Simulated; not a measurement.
## CdCl2-type PbSe2

Computed with an electronic-structure code (plane waves, PAW, 420 eV cutoff): PBE, scalar-relativistic, no spin polarisation, Γ-centred 10×10×10 mesh, 0.05 eV Gaussian smearing; PAW files: the program's generated set soft_2.

```
Pb Se
1.0
     2.05255    1.18504    5.68428
    -2.05255    1.18504    5.68428
     0.00000   -2.37008    5.68428
Pb Se
1 2
Direct
  0.00000 0.00000 0.00000
  0.23163 0.23163 0.23163
  0.76837 0.76837 0.76837
```

The start was a prototype's sites filled with these elements, not a measured cell.

Cell and atoms are those of this level's equilibrium.

The cell has space group R-3m (read at 0.01 Å). In it the stress is 0.03, 0.03, -0.04, 0.00, 0.00, 0.00 GPa and the largest force component 0.001 eV/Å. Each change below starts from this cell, without further relaxation. Stress is in GPa, positive in compression, in the order xx, yy, zz, yz, xz, xy; energies are counted from the cell above and are free energies with the smearing's entropy, which match forces and stress in a metal.

Question: What happens when atom 1 (Pb) is moved by 0.08 Å along y?

Answer: The energy changes by 8.4 meV per cell, and the force on it along the shift is -0.210 eV/Å (−F/u = 2.62 eV/Å²). Stress: 0.06, 0.13, 0.07, -0.10, 0.00, 0.00.
```
atom  Fx (eV/Å)      Fy      Fz
 Pb1      0.000  -0.210   0.002
 Se2      0.000   0.118  -0.016
 Se3      0.000   0.092   0.014
```
In a harmonic crystal the energy would rise by −½F·u = ½ × 2.62 × 0.08² eV = 8.4 meV, which matches.

Question: One atom was moved along a Cartesian axis, and these forces appeared. Which atom, and about how far?
```
atom  Fx (eV/Å)      Fy      Fz
 Pb1      0.000   0.184  -0.045
 Se2      0.000  -0.017  -0.007
 Se3      0.000  -0.168   0.052
```

Answer: Atom 3 (Se) is moved by 0.12 Å along y; the energy changes by 9.2 meV per cell.

Question: What stress follows from an engineering strain of 2 % in xz, atoms carried along?

Answer: 0.04, 0.06, -0.01, 0.02, -0.08, -0.37 GPa; the energy changes by 0.4 meV per cell.
```tsv
atom	Fx (eV/Å)	Fy	Fz
Pb1	0.000	0.000	0.000
Se2	0.093	0.003	-0.005
Se3	-0.093	-0.003	0.005
```
The change of the stress over the strain gives a clamped-atom stiffness of about 4.2 GPa for this component.

Question: What stress follows from an engineering strain of -1 % in xy, atoms carried along?

Answer: 0.03, 0.03, -0.03, 0.00, 0.18, 0.17 GPa; the energy changes by 0.4 meV per cell.
The change of the stress over the strain gives a clamped-atom stiffness of about 17.2 GPa for this component.

Question: All atoms and the cell are disturbed at random:
```
CELL_PARAMETERS angstrom
2.09035 1.15694 5.70832
-1.99278 1.16753 5.67087
0.05796 -2.36062 5.69713
ATOMIC_POSITIONS crystal
Pb 0.95771 0.00845 0.03977
Se 0.23279 0.24068 0.21882
Se 0.80950 0.75087 0.74140
```
Give the energy change, the stress and the forces.

Answer: 100.9 meV per cell; stress 0.97, 1.91, 1.46, -1.11, -0.41, -0.38 GPa.
| atom | Fx (eV/Å) | Fy | Fz |
| --- | --- | --- | --- |
| Pb1 | 0.300 | 0.529 | -0.568 |
| Se2 | -0.146 | -0.201 | 0.093 |
| Se3 | -0.154 | -0.328 | 0.475 |

Question: All atoms and the cell are disturbed at random:
```xyz
3
Lattice="2.1123 1.2085 5.7128 -2.0393 1.2292 5.6822 0.0544 -2.3096 5.6708" Properties=species:S:1:pos:R:3 pbc="T T T"
Pb    0.0949    0.0245   -0.0562
Se   -0.0332    0.0110    3.9449
Se    0.0656    0.0926   13.1770
```
Give the energy change, the stress and the forces.

Answer: 58.5 meV per cell; stress -0.59, 0.62, -0.28, -0.35, -0.37, -0.43 GPa.
```tsv
atom	Fx (eV/Å)	Fy	Fz
Pb1	-0.292	-0.109	0.588
Se2	0.242	0.120	-0.242
Se3	0.051	-0.012	-0.345
```

These numbers lack spin–orbit coupling.

Run times: 7 timed runs behind this (PBE single point; inputs of 3 atoms) took 24 to 44 s of wall time each (median 36 s), on 2 threads of Arm Neoverse V2. Launch command: `dft run input.yaml --threads 2 --pin off --max-ram 2662MiB --backend cpu --events-out ev --progress --plain --runs-dir out`. The hosts were shared, and the program was a development build.
